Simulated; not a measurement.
# Two states of VPbO$_{3}$

```yaml
crystal:
  lattice:
    - [3.88645, 0.00000, 0.00000]
    - [0.00000, 3.88645, 0.00000]
    - [0.00000, 0.00000, 7.77289]
  atoms:
    - { symbol: V, position: [0.00000, 0.00000, 0.00000] }
    - { symbol: V, position: [0.00000, 0.00000, 0.50000] }
    - { symbol: O, position: [0.50000, 0.00000, 0.00000] }
    - { symbol: O, position: [0.50000, 0.00000, 0.50000] }
    - { symbol: O, position: [0.00000, 0.50000, 0.00000] }
    - { symbol: O, position: [0.00000, 0.50000, 0.50000] }
    - { symbol: O, position: [0.00000, 0.00000, 0.25000] }
    - { symbol: O, position: [0.00000, 0.00000, 0.75000] }
    - { symbol: Pb, position: [0.50000, 0.50000, 0.25000] }
    - { symbol: Pb, position: [0.50000, 0.50000, 0.75000] }
```

The numbers come from plane-wave PAW DFT: PBE, with U_eff = 4.86 eV on V d (all-electron-ortho-atomic projectors), 420 eV, 6×6×3 Γ-centred k points, fermi-dirac occupations (width 0.1 eV). Nothing was relaxed.

State A: V1 up, V2 down (collinear spin). State B: V1 up, V2 up (collinear spin).

Task: Compare the two self-consistent states.

Result: State B is lower by 1.6 meV an atom at zero smearing.

```csv
state,free energy (meV/atom),largest moment in a small sphere (μB),net moment (μB/cell),gap on mesh (eV),pressure (GPa),largest force (eV/Å)
A,1.6,0.84,0.00,0.62,6.2,0.00
B,0.0,0.88,2.00,0.45,6.3,0.00
```

Origin: a known structure type with other elements, at an estimated volume, so it need not be a known compound. Caveats: no spin-orbit coupling, which can shift this gap by tenths of an eV; an odd or shifted mesh can miss the band edges, so this level's true gap may be smaller.

Timing: of two timed runs behind this (inputs of 10 atoms), the shorter took 1.7 min of wall time and the longer 1.8 min, on 2 threads of Intel Xeon Platinum 8488C (Sapphire Rapids). Launch command: `dft run input.yaml --threads 2 --pin off --max-ram 5120MiB --backend cpu --events-out ev --progress --plain --runs-dir out`. The hosts were shared with other jobs. The program was a development build.
